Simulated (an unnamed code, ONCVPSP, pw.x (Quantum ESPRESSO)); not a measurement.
## Equation-of-state test of one ONCV potential (silicon)

```json
{"Element": "silicon", "Generator": "ONCVPSP 4.0.1.1 (patched build)", "Type": "optimised norm-conserving Vanderbilt (ONCV)", "Functional": "PBEsol", "Relativity": "scalar-relativistic", "Frozen core": "[Ne]", "Valence charge": "4", "Reference configuration": "3s1.75 3p2.25", "Partial waves": "3s: rc 1.80 bohr, ncon 4, nbas 8, qcut 4.6 1/bohr, 1 projector; 3p: rc 2.56 bohr, ncon 4, nbas 9, qcut 3.1 1/bohr, 3 projectors, debl 0.9 Ha; d scattering state at 0.19 Ha: rc 2.15 bohr, ncon 3, nbas 8, qcut 4.5 1/bohr, 2 projectors, debl 3.1 Ha", "Local potential": "polynomial inside 1.40 bohr (lpopt 3, dvloc0 4 Ha)", "Core correction": "Teter function fitted to the true core (icmod 2), fcfact 0.2"}
```

Crystal test: diamond Si in pw.x 7.5, no spin, 9³ k-points, Fermi–Dirac smearing 0.01 Ry, cutoffs 50/200 Ry. The reference is all-electron LAPW (unnamed code) with the same functional, mesh and smearing; V0 and B0 come from Birch–Murnaghan fits to the pressures at five volumes. Errors are pseudo minus all-electron; Δ is the rms difference of the E(V) curves that follow from these fits, minima aligned, over ±6 % about the mean V0. Mesh and smearing are coarse, so the numbers serve the comparison and aren't converged zero-temperature values; the lattice is a test structure that the element need not adopt.

All-electron: a0 = 5.432 Å (V0 = 20.04 Å³/atom), B0 = 93.4 GPa.

Task: How far does the potential miss the all-electron equation of state?

Result: mean pressure error (GPa): -0.14; a0 (Å): 5.429; a0 error (%): -0.05; B0 error (%): -0.3; Δ (meV/atom): 0.6. The largest radius (2.56 bohr) exceeds half the bond length (2.22 bohr), so the spheres overlap, which is one possible source of error among others.

```
V (Å³/atom)  P all-electron (GPa)  P pseudo (GPa)
     19.005                  5.52            5.33
     19.505                  2.66            2.49
     20.005                  0.14            0.00
     20.505                 -2.06           -2.18
     21.005                 -4.00           -4.10
```

Task: At the middle volume, how do free energy and pressure move when the wave cutoff is lowered (ecutrho kept at four times it)?

Result:

| cutoff (Ry) | shift of F (meV/atom) | shift of P (GPa) |
| --- | --- | --- |
| 22 | +2.1 | -0.03 |
| 30 | +1.0 | -0.01 |
| 40 | +0.3 | +0.01 |

The run at the middle volume (35 k-points, 7 iterations) took about 5.8 s on one core of a shared host (Intel(R) Xeon(R) 6975P-C, 192 threads, 1512 GiB, load 47).
